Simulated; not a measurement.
This run works on a generated trial structure, not on a known crystal.

Input and command of a plane-wave DFT calculation:

```yaml
crystal:
  lattice:
    - [-3.4118889691, 3.4118889691, 2.7009810492]
    - [3.4118889691, -3.4118889691, 2.7009810492]
    - [3.4118889691, 3.4118889691, -2.7009810492]
  atoms:
    - { symbol: Ta, position: [0.25, 0.75, 0.5] }
    - { symbol: Ta, position: [0.75, 0.25, 0.5] }
    - { symbol: Al, position: [0.7034188023, 0.2965811977, 0.0] }
    - { symbol: Al, position: [0.2965811977, 0.7034188023, 0.0] }
    - { symbol: Al, position: [0.7034188023, 0.7034188023, 0.4068376045] }
    - { symbol: Al, position: [0.2965811977, 0.2965811977, 0.5931623955] }
    - { symbol: Al, position: [0.0, 0.0, 0.0] }
basis:
  ecutwfc: 420
kpoints:
  mp_grid: { grid: [8, 8, 8] }
hamiltonian:
  xc: pbe
scf:
  occupations: { method: gaussian, width: 0.1 }
output:
  forces: true
  stress: true
  eigenvalues: true
relax:
  adjacent_minimum: "off"
  f_tol: 0.01
  max_steps: 80
  cell: { stress_tol: 0.05 }
```

```bash
dft run input.yaml --threads 1 --pin off --max-ram 2560MiB --backend cpu --events-out ev --progress --plain --runs-dir out
```

Processor: Arm Neoverse N1, 1 thread, on a host shared with other jobs.

Estimate time, memory and problem size.

About 120 s, peak memory 0.48 GiB. It solves 28 bands at 59 k points (after reduction by symmetry) with about 2477 plane waves (on the last cell), in 32 SCF iterations over 5 ionic steps.
